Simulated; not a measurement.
The calculation used DFT PBE, scalar-relativistic, plane waves, PAW. All cells share a 420 eV cutoff and Γ-centred k meshes spaced at most about 0.3 Å⁻¹ (about 0.25 or finer for metals, 2π included). No spin polarisation.

Temperature and zero-point effects are left out.

Task: Order these relaxed structures of BeGe by energy, lowest first, with the energy over the lowest of them.
A. Space group P-3m1 (No. 164), trigonal, a = 2.769 Å, c = 9.184 Å. Around Be lie 3 Be at 2.29 Å, 3 Ge at 2.54 Å and 6 Be at 2.77 Å; Ge is surrounded by 3 Be at 2.54 Å and 6 Ge at 2.77 Å.
B. Space group Fm-3m (No. 225), cubic, a = 4.853 Å. Be is surrounded by 6 Ge at 2.43 Å; Ge has 6 Be at 2.43 Å.
C. Space group P6_3/mmc (No. 194), hexagonal, a = 3.789 Å, c = 4.447 Å. Around Be lie 2 Be at 2.22 Å and 6 Ge at 2.45 Å; Ge has 6 Be at 2.45 Å.
D. Space group P6_3/mmc (No. 194), hexagonal, a = 3.976 Å, c = 4.869 Å. Around Be lie 3 Ge at 2.30 Å and 2 Ge at 2.43 Å; around Ge lie 3 Be at 2.30 Å and 2 Be at 2.43 Å.

Result: C (0 meV/atom), A (228 meV/atom), D (259 meV/atom), B (271 meV/atom). Forms: C nickel arsenide type, P6_3/mmc; A P-3m1; D P6_3/mmc; B rock salt type, Fm-3m. Counting Ge atoms around Be (those within 1.25 times the shortest such distance or 1.15 times the sum of covalent radii): C has Be 6; A has Be 3; D has Be 5; B has Be 6. All come from invented guesses. Even the lowest of the cells shown lies +0.23 eV/atom against the elements.

The k mesh leaves some 4 meV/atom of noise in the energy of each metallic cell. Cells relaxed within their symmetry can be saddle points. Some candidate types were left out of the draw beforehand, so a known form may be missing.
